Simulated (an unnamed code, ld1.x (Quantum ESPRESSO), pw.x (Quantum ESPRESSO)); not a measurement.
pw.x on sc Bi: one setting changed

Potential: PAW, ld1.x (Quantum ESPRESSO) 7.5, PBE; core [Xe] 4f14 5d10, reference 6s2 6p3; waves: 6s (bound): rcut 1.85, rcutus 1.95 bohr; 6s channel at -0.75 Ry: rcut 1.85, rcutus 1.95 bohr; 6p (bound): rcut 2.25, rcutus 2.70 bohr; 6p channel at 0.05 Ry: rcut 2.25, rcutus 2.70 bohr; 6d channel at 0.22 Ry: rcut 2.50, rcutus 2.90 bohr; 6d channel at 1.25 Ry: rcut 2.50, rcutus 2.90 bohr; local part: all-electron potential smoothed inside 2.85 bohr (lloc = -2); core correction: none; augmentation: PSQ, inside the norm-conserving radii.

The reference run (k-mesh 10³, cutoffs 40/320 Ry, Fermi–Dirac 0.01 Ry, mixing_beta 0.4, conv_thr 1e-9, no spin) gives 0.69 GPa at 35.138 Å³/atom, where all-electron LAPW gives 0.12 GPa. This run, with its own iteration cap, changes ecutrho/ecutwfc to 1, a wrong or extreme entry chosen on purpose.

```
&control
  calculation='scf', prefix='x', pseudo_dir='./', outdir='./tmp', tstress=.true., disk_io='none'
/
&system
  ibrav=0, nat=1, ntyp=1, ecutwfc=40, ecutrho=40, nbnd=9,
  occupations='smearing', smearing='fd', degauss=0.01
/
&electrons
  conv_thr=1e-09, mixing_beta=0.4, electron_maxstep=70
/
ATOMIC_SPECIES
Bi 1.0 Bi.UPF
CELL_PARAMETERS angstrom
  3.27535979 0.00000000 0.00000000
  0.00000000 3.27535979 0.00000000
  0.00000000 0.00000000 3.27535979
ATOMIC_POSITIONS crystal
Bi 0.0000 0.0000 0.0000
K_POINTS automatic
10 10 10 0 0 0
```

```bash
pw.x < Bi.scf.in > Bi.scf.out
```

Task: How does the run end?

Result: It stops with "set_cutoff: ecutrho <= ecutwfc?!?".

```
Error in routine set_cutoff (1):
     ecutrho <= ecutwfc?!?
```

The run took about 0.7 s on one core of a shared host (Intel(R) Xeon(R) Platinum 8488C, 192 threads, 1488 GiB, load 71).
